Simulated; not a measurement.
The calculation used DFT PBE, scalar-relativistic, plane waves, PAW. All cells share a 420 eV cutoff and Γ-centred k meshes spaced at most about 0.3 Å⁻¹ (about 0.25 or finer for metals, 2π included). No spin polarisation.

Each guess is relaxed in cell and atoms at zero pressure, on a coarse mesh first where it starts far from rest and then on a converged one. The steps can't lower the symmetry of the start, but it can rise. Energies are static (0 K, no zero-point motion).

Two unrelaxed guesses for Zr2AlN3:

A.

```
CELL_PARAMETERS angstrom
3.35767 0.00000 0.00000
-1.67883 2.90782 0.00000
0.00000 0.00000 8.22457
ATOMIC_POSITIONS crystal
Zr 0.33333 0.66667 0.16667
Zr 0.66667 0.33333 0.83333
Al 0.00000 0.00000 0.50000
N 0.33333 0.66667 0.66667
N 0.66667 0.33333 0.33333
N 0.00000 0.00000 0.00000
```

B.

```
CELL_PARAMETERS angstrom
3.35767 0.00000 0.00000
-1.67883 2.90782 0.00000
0.00000 0.00000 8.22457
ATOMIC_POSITIONS crystal
Zr 0.00000 0.00000 0.00000
Zr 0.33333 0.66667 0.66667
Al 0.66667 0.33333 0.33333
N 0.33333 0.66667 0.91667
N 0.66667 0.33333 0.58333
N 0.00000 0.00000 0.25000
```

Task: Which guess leads to the lower structure, and by how much?

Result: A ends lower, by 204 meV/atom. A: P-3m1 at 13.4 Å³/atom → P-3m1 at 11.0 Å³/atom; B: P3m1 at 13.4 Å³/atom → P3m1 at 13.9 Å³/atom. Counting N atoms around Al and Zr (those within 1.25 times the shortest such distance or 1.15 times the sum of covalent radii), the end of A has Zr 6, Al 6 and the end of B has Zr 4, Al 4. End of A. Conventional cell: a = 3.135 Å, c = 7.781 Å. Around Zr lie 6 N at 2.23–2.33 Å, 9 Zr at 3.14–3.18 Å and 3 Al at 3.15 Å; around Al lie 6 N at 2.13 Å, 6 Al at 3.14 Å and 6 Zr at 3.15 Å; around N on a site of symmetry 3m lie 3 Al at 2.13 Å and 3 Zr at 2.33 Å; 1 more site not described. End of B. Conventional cell: a = 3.389 Å, c = 8.372 Å. Zr on its first site has 4 N at 2.12–2.19 Å; around Al lie 4 N at 1.94–2.01 Å; around N on its first site lie 4 Zr at 2.12 Å; 3 more sites not described.

Ends held by symmetry can be saddle points.
